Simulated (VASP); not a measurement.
# Zn₁₄S₁₃: formation energy: Zn on S

Zn₁₄S₁₃, defect, 54 atoms in the cell. PBE, supercell with a point defect; PAW potentials S, Zn (PBE set).

Defect: Zn on S; Atoms relaxed: yes.

## Input

INCAR.step1:
```
PREC = Accurate ; ENCUT = 420
EDIFF = 1E-7 ; ISMEAR = 0
SIGMA = 0.05 ; ALGO = Normal
LREAL = F ; LASPH = T
NELM = 100 ; LWAVE = F
LCHARG = F ; IBRION = 2
NSW = 30 ; ISIF = 3
EDIFFG = -0.005 ; KPAR = 4
```

INCAR.step2:
```
PREC = Accurate ; ENCUT = 390
EDIFF = 1E-6 ; ISMEAR = 1
SIGMA = 0.15 ; ALGO = Normal
LREAL = F ; LASPH = T
NELM = 100 ; LWAVE = F
LCHARG = F ; IBRION = 2
NSW = 25 ; ISIF = 3
EDIFFG = -0.01 ; KPAR = 4
```

INCAR.step3, as INCAR.step2 but for:
```
- ENCUT = 390
- IBRION = 2
- NSW = 25
- ISIF = 3
- EDIFFG = -0.01
+ ENCUT = 350
```

INCAR.step4 changes the same tags again: EDIFFG = -0.01; ENCUT = 420; IBRION = 2; ISIF = 3; NSW = 25.

INCAR.step6:
```
PREC = Accurate ; ENCUT = 350
EDIFF = 1E-6 ; ISMEAR = 0
SIGMA = 0.05 ; ALGO = Normal
LREAL = Auto ; LASPH = T
NELM = 100 ; LWAVE = F
LCHARG = F ; ISYM = 2
KPAR = 2 ; NCORE = 2
```

INCAR.step7, as INCAR.step6 but for:
```
- ISYM = 2
+ ISYM = 0
+ IBRION = 2
+ NSW = 60
+ EDIFFG = -0.04
+ NELMIN = 5
+ POTIM = 0.3
```

KPOINTS.step1:
```
k-points
0
Gamma
  7 7 7
```

KPOINTS.step2:
```
k-points
0
Gamma
  9 9 9
```

KPOINTS.step4:
```
k-points
0
Gamma
  14 14 7
```

KPOINTS.step6:
```
k-points
0
Gamma
  2 2 2
```

POSCAR.step1:
```
ZnS
1.0
    0.0000000000      2.7020000000      2.7020000000
    2.7020000000      0.0000000000      2.7020000000
    2.7020000000      2.7020000000      0.0000000000
Zn S
1 1
Direct
    0.2500000000      0.2500000000      0.2500000000
    0.0000000000      0.0000000000      0.0000000000
```

POSCAR.step2:
```
S
1.0
    5.4090000000      3.1228876100      1.4266666700
   -5.4090000000      3.1228876100      1.4266666700
    0.0000000000     -6.2457752100      1.4266666700
S
6
Direct
    0.8517000000      0.0827000000      0.7491000000
    0.0827000000      0.7491000000      0.8517000000
    0.7491000000      0.8517000000      0.0827000000
    0.1483000000      0.9173000000      0.2509000000
    0.9173000000      0.2509000000      0.1483000000
    0.2509000000      0.1483000000      0.9173000000
```

POSCAR.step3:
```
S
1.0
    5.6174400332      3.2432304061      1.6397568471
   -5.6174399346      3.2432305770      1.6397568471
   -0.0000000987     -6.4864609711      1.6397568437
S
6
Direct
    0.8695099620      0.0929412890      0.7666161490
    0.0929412890      0.7666161490      0.8695099620
    0.7666161490      0.8695099620      0.0929412890
    0.1304900380      0.9070587110      0.2333838510
    0.9070587110      0.2333838510      0.1304900380
    0.2333838510      0.1304900380      0.9070587110
```

POSCAR.step4:
```
Zn
1.0
    2.6700000000      0.0000000000      0.0000000000
   -1.3350000000      2.3122878300      0.0000000000
    0.0000000000      0.0000000000      4.9660000000
Zn
2
Direct
    0.6666666700      0.3333333300      0.7500000000
    0.3333333300      0.6666666700      0.2500000000
```

POSCAR.step5:
```
Zn
1.0
    2.6753849032      0.0000000000      0.0000000000
   -1.3376924516      2.3169512930      0.0000000000
    0.0000000000      0.0000000000      4.8438077616
Zn
2
Direct
    0.6666666700      0.3333333300      0.7500000000
    0.3333333300      0.6666666700      0.2500000000
```

POSCAR.step6:
```
ZnS
1.0
    0.0000000000      8.1633604148      8.1633604148
    8.1633604148      0.0000000000      8.1633604148
    8.1633604148      8.1633604148      0.0000000000
Zn S
27 27
Direct
    0.0833333330      0.0833333330      0.0833333330
    0.0833333330      0.0833333330      0.4166666670
    0.0833333330      0.0833333330      0.7500000000
    0.0833333330      0.4166666670      0.0833333330
    0.0833333330      0.4166666670      0.4166666670
    0.0833333330      0.4166666670      0.7500000000
    0.0833333330      0.7500000000      0.0833333330
    0.0833333330      0.7500000000      0.4166666670
    0.0833333330      0.7500000000      0.7500000000
    0.4166666670      0.0833333330      0.0833333330
    0.4166666670      0.0833333330      0.4166666670
    0.4166666670      0.0833333330      0.7500000000
    0.4166666670      0.4166666670      0.0833333330
    0.4166666670      0.4166666670      0.4166666670
    0.4166666670      0.4166666670      0.7500000000
    0.4166666670      0.7500000000      0.0833333330
    0.4166666670      0.7500000000      0.4166666670
    0.4166666670      0.7500000000      0.7500000000
    0.7500000000      0.0833333330      0.0833333330
    0.7500000000      0.0833333330      0.4166666670
    0.7500000000      0.0833333330      0.7500000000
    0.7500000000      0.4166666670      0.0833333330
    0.7500000000      0.4166666670      0.4166666670
    0.7500000000      0.4166666670      0.7500000000
    0.7500000000      0.7500000000      0.0833333330
    0.7500000000      0.7500000000      0.4166666670
    0.7500000000      0.7500000000      0.7500000000
    0.0000000000      0.0000000000      0.0000000000
    0.0000000000      0.0000000000      0.3333333330
    0.0000000000      0.0000000000      0.6666666670
    0.0000000000      0.3333333330      0.0000000000
    0.0000000000      0.3333333330      0.3333333330
    0.0000000000      0.3333333330      0.6666666670
    0.0000000000      0.6666666670      0.0000000000
    0.0000000000      0.6666666670      0.3333333330
    0.0000000000      0.6666666670      0.6666666670
    0.3333333330      0.0000000000      0.0000000000
    0.3333333330      0.0000000000      0.3333333330
    0.3333333330      0.0000000000      0.6666666670
    0.3333333330      0.3333333330      0.0000000000
    0.3333333330      0.3333333330      0.3333333330
    0.3333333330      0.3333333330      0.6666666670
    0.3333333330      0.6666666670      0.0000000000
    0.3333333330      0.6666666670      0.3333333330
    0.3333333330      0.6666666670      0.6666666670
    0.6666666670      0.0000000000      0.0000000000
    0.6666666670      0.0000000000      0.3333333330
    0.6666666670      0.0000000000      0.6666666670
    0.6666666670      0.3333333330      0.0000000000
    0.6666666670      0.3333333330      0.3333333330
    0.6666666670      0.3333333330      0.6666666670
    0.6666666670      0.6666666670      0.0000000000
    0.6666666670      0.6666666670      0.3333333330
    0.6666666670      0.6666666670      0.6666666670
```

POSCAR.step7:
```
Zn14S13
1.0
    0.0000000000      8.1633604148      8.1633604148
    8.1633604148      0.0000000000      8.1633604148
    8.1633604148      8.1633604148      0.0000000000
Zn S
28 26
Direct
    0.0842704470      0.0855321830      0.0817469770
    0.0833333330      0.0833333330      0.4166666670
    0.0826534660      0.0857894300      0.7480583980
    0.0833333330      0.4166666670      0.0833333330
    0.0833333330      0.4166666670      0.4166666670
    0.0833333330      0.4166666670      0.7500000000
    0.0807363640      0.7491547600      0.0905729990
    0.0833333330      0.7500000000      0.4166666670
    0.0833333330      0.7500000000      0.7500000000
    0.4166666670      0.0833333330      0.0833333330
    0.4166666670      0.0833333330      0.4166666670
    0.4166666670      0.0833333330      0.7500000000
    0.4166666670      0.4166666670      0.0833333330
    0.4166666670      0.4166666670      0.4166666670
    0.4166666670      0.4166666670      0.7500000000
    0.4166666670      0.7500000000      0.0833333330
    0.4166666670      0.7500000000      0.4166666670
    0.4166666670      0.7500000000      0.7500000000
    0.7516782300      0.0818633500      0.0786048880
    0.7500000000      0.0833333330      0.4166666670
    0.7500000000      0.0833333330      0.7500000000
    0.7500000000      0.4166666670      0.0833333330
    0.7500000000      0.4166666670      0.4166666670
    0.7500000000      0.4166666670      0.7500000000
    0.7500000000      0.7500000000      0.0833333330
    0.7500000000      0.7500000000      0.4166666670
    0.7500000000      0.7500000000      0.7500000000
    0.9984687680      0.9996937540      0.0027562180
    0.0000000000      0.0000000000      0.3333333330
    0.0000000000      0.0000000000      0.6666666670
    0.0000000000      0.3333333330      0.0000000000
    0.0000000000      0.3333333330      0.3333333330
    0.0000000000      0.3333333330      0.6666666670
    0.0000000000      0.6666666670      0.0000000000
    0.0000000000      0.6666666670      0.3333333330
    0.0000000000      0.6666666670      0.6666666670
    0.3333333330      0.0000000000      0.0000000000
    0.3333333330      0.0000000000      0.3333333330
    0.3333333330      0.0000000000      0.6666666670
    0.3333333330      0.3333333330      0.0000000000
    0.3333333330      0.3333333330      0.3333333330
    0.3333333330      0.3333333330      0.6666666670
    0.3333333330      0.6666666670      0.0000000000
    0.3333333330      0.6666666670      0.3333333330
    0.3333333330      0.6666666670      0.6666666670
    0.6666666670      0.0000000000      0.0000000000
    0.6666666670      0.0000000000      0.3333333330
    0.6666666670      0.0000000000      0.6666666670
    0.6666666670      0.3333333330      0.0000000000
    0.6666666670      0.3333333330      0.3333333330
    0.6666666670      0.3333333330      0.6666666670
    0.6666666670      0.6666666670      0.0000000000
    0.6666666670      0.6666666670      0.3333333330
    0.6666666670      0.6666666670      0.6666666670
```

Commands (each step's output is kept before the next begins):
```
cat potpaw_PBE.64/Zn/POTCAR potpaw_PBE.64/S/POTCAR > POTCAR
cp INCAR.step1 INCAR
cp KPOINTS.step1 KPOINTS
cp POSCAR.step1 POSCAR
mpirun -np 4 vasp_std > vasp.out
cat potpaw_PBE.64/S/POTCAR > POTCAR
rm WAVECAR CHG
cp INCAR.step2 INCAR
cp KPOINTS.step2 KPOINTS
cp POSCAR.step2 POSCAR
mpirun -np 4 vasp_std > vasp.out
rm WAVECAR CHG
cp INCAR.step3 INCAR
cp POSCAR.step3 POSCAR
mpirun -np 4 vasp_std > vasp.out
cat potpaw_PBE.64/Zn/POTCAR > POTCAR
rm WAVECAR CHG
cp INCAR.step4 INCAR
cp KPOINTS.step4 KPOINTS
cp POSCAR.step4 POSCAR
mpirun -np 4 vasp_std > vasp.out
rm WAVECAR CHG
cp INCAR.step3 INCAR
cp POSCAR.step5 POSCAR
mpirun -np 4 vasp_std > vasp.out
cat potpaw_PBE.64/Zn/POTCAR potpaw_PBE.64/S/POTCAR > POTCAR
rm WAVECAR CHG
cp INCAR.step6 INCAR
cp KPOINTS.step6 KPOINTS
cp POSCAR.step6 POSCAR
mpirun -np 4 vasp_std > vasp.out
rm WAVECAR CHG
cp INCAR.step7 INCAR
cp POSCAR.step7 POSCAR
mpirun -np 4 vasp_std > vasp.out
```

## Result

- Formation energy (eV): 3.01
- Host's energy of formation (eV/atom): -0.838
- Pressure added in the cell (GPa): 0.6

Formation energy by chemical limit:

| Limit | eV |
|---|---|
| Zn-rich | 3.01 |
| S-rich | 6.37 |

Elements' reference energies:

| Element | eV/atom |
|---|---|
| S | -4.067 |
| Zn | -1.105 |

Supercell on the primitive cell's vectors: (3 0 0), (0 3 0), (0 0 3).

Limits: PBE's gap of the host is below the measured one, so levels near the band edges can shift or sink into the bands; one value given alone is for the Zn-rich limit; the run has no spin, so unpaired electrons weren't tried.

VASP 6.6.1 took 6654 s on 4 cores (Intel Xeon Platinum 8259CL @ 2.50GHz (Skylake/Cascade Lake)), a shared host.
